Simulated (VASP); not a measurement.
TePt:

```
CELL_PARAMETERS angstrom
3.95488 0.00000 0.00000
-1.97744 3.42502 0.00000
0.00000 0.00000 3.85976
ATOMIC_POSITIONS crystal
Pt 0.00000 0.00000 0.00000
Te 0.66667 0.33333 0.50000
```

Measurements of this composition are mostly on another form, of space group No. 166.

| Item | Value |
| --- | --- |
| Program | VASP 6.6.1 |
| Task | single point |
| Functional | PBE |
| Potentials or basis | VASP PAW PBE potentials, release 64 (Pt, Te) |
| Cutoff | 520 eV |
| k mesh | 8 × 8 × 7 |
| Occupations | fermi-dirac, width 0.05 eV |
| Spin | no spin polarisation |

On this cell: pressure -11.7 GPa; largest force under 0.003 eV/Å; band gap on the k mesh none (metal or under the smearing width).

The same run follows on a disturbed copy (atoms moved at random, drawn with an rms of 0.05 Å):

```xyz
2
Lattice="3.9549 0.0000 0.0000 -1.9774 3.4250 0.0000 0.0000 0.0000 3.8598" Properties=species:S:1:pos:R:3 pbc="T T T"
Pt    0.0271    0.0113   -0.0529
Te    1.9246    1.1282    1.9510
```

What changes?

The energy (extrapolated to zero smearing) moves by -5.1 meV/atom; pressure -11.5 GPa; largest force 0.171 eV/Å; band gap on the k mesh none (metal or under the smearing width).

Forces in eV/Å, atoms in the order of the input:
```
Pt   0.105  0.030 -0.131
Te  -0.105 -0.030  0.131
```

Stress tensor (GPa, compression positive):
```
 -9.95  -0.65  -0.19
 -0.65  -9.65  -0.08
 -0.19  -0.08 -14.87
```

The energy falls, though the first cell shows no forces: that form is unstable against this distortion, unless noise or another electronic state is at work.

Of two timed runs behind this (PBE single point; inputs of 2 atoms), the shorter needed 30 s of wall time and the longer 2.5 min, on one MPI rank of Intel Xeon Platinum 8259CL (Skylake/Cascade Lake). Launch command: `mpirun -np 1 vasp_std > vasp.out`. The hosts were shared with other jobs.
